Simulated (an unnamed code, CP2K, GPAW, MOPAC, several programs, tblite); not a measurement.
## SrHfN2 (ordering on wurtzite) from semi-empirical methods to plane-wave DFT

SrHfN2 as one 4-atom ordering (P3m1) on the wurtzite lattice, relaxed with r2SCAN in the unnamed code, was computed with several methods. It is trigonal, P3m1 (No. 156); conventional cell a = 3.683 Å, c = 6.212 Å, 18.24 Å³ an atom. Sr is surrounded by 4 N at 2.37–2.74 Å; Hf is surrounded by 4 N at 1.91–2.19 Å; N is surrounded by 3 Hf at 2.19 Å and 1 Sr at 2.74 Å; N is surrounded by 1 Hf at 1.91 Å and 3 Sr at 2.37 Å. The cell comes from a prototype generator: it can be a known phase or a hypothetical one. Spin polarisation is off.

```yaml
crystal:
  lattice:
    - [3.68264, 0.00000, 0.00000]
    - [-1.84132, 3.18926, 0.00000]
    - [0.00000, 0.00000, 6.21177]
  atoms:
    - { symbol: Sr, position: [0.33333, 0.66667, 0.98783] }
    - { symbol: Hf, position: [0.66667, 0.33333, 0.51303] }
    - { symbol: N, position: [0.33333, 0.66667, 0.42932] }
    - { symbol: N, position: [0.66667, 0.33333, 0.81982] }
```

Gaps and times are for a single point on this cell; volume and bulk modulus come from each method's own relaxation or energy curve at fixed shape, which is too stiff where a cell has free coordinates or axes. Times are rough, from shared hosts (Arm Neoverse V1), and each method has its own mesh and cell size. A double dagger marks a value from a curve with shape and coordinates held. GFN1-xTB (tblite) and PM6 (MOPAC): levels, charges or heat of formation failed a check of plausibility, so no values are given. PM6 (MOPAC), PM7 (MOPAC), GFN1-xTB (tblite) treat a cluster of cells at its zone centre, which samples few k points: where these miss a band edge, the gap comes out too large for that reason alone. Gaps from k meshes are read at a limited set of points (mesh, symmetry points, PBE's band edges), so each method's own least gap may be somewhat smaller. xTB and the PM methods were fitted mostly to molecules, and can miss a solid's gap by electronvolts. Minimal bases can be far off for gaps. GLLB-SC's gap includes the derivative discontinuity. d marks a direct gap, i an indirect one (no mark: not told apart), a dash a value that wasn't computed or didn't pass its checks.

```tsv
method	kind	gap (eV)	own volume (Å³/atom)	bulk modulus (GPa)	atoms computed	processor time
light PBE (260 eV and a coarse mesh)	light plane-wave	1.52 i	–	–	4	2.6 s
GFN1-xTB (tblite)	tight binding	–	–	–	72	–
PM7 (MOPAC)	semi-empirical	7.37	–	–	72	–
PM6 (MOPAC)	semi-empirical	–	–	–	72	–
PBE/SZV (CP2K)	small basis	0.32 i	19.23‡	109‡	4	–
PBE	semilocal	1.57 i	18.51	113‡	4	19 s
r2SCAN	semilocal	1.91 i	18.24	120‡	4	39 s
PBE/DZVP (CP2K)	small basis	1.64 i	18.36‡	115‡	4	–
GLLB-SC (GPAW)	model potential	3.02	–	–	4	–
```

Against r2SCAN (1.91 eV) and with closed or daggered gaps left aside, the nearest gap at the points sampled is that of PBE/DZVP (CP2K) (-0.27 eV) and the farthest that of PM7 (MOPAC) (+5.46 eV). r2SCAN is only a yardstick of convenience: semilocal gaps usually lie below measured ones, which GLLB-SC and hybrids aim to mend.

Volumes against r2SCAN's: PBE +1.5 %.

Runs without a result: GFN2-xTB (tblite) (single point), PBE/single zeta (GPAW) (single point).

Spin-orbit coupling is left out, which matters wherever the heavy atoms make up the band edges.
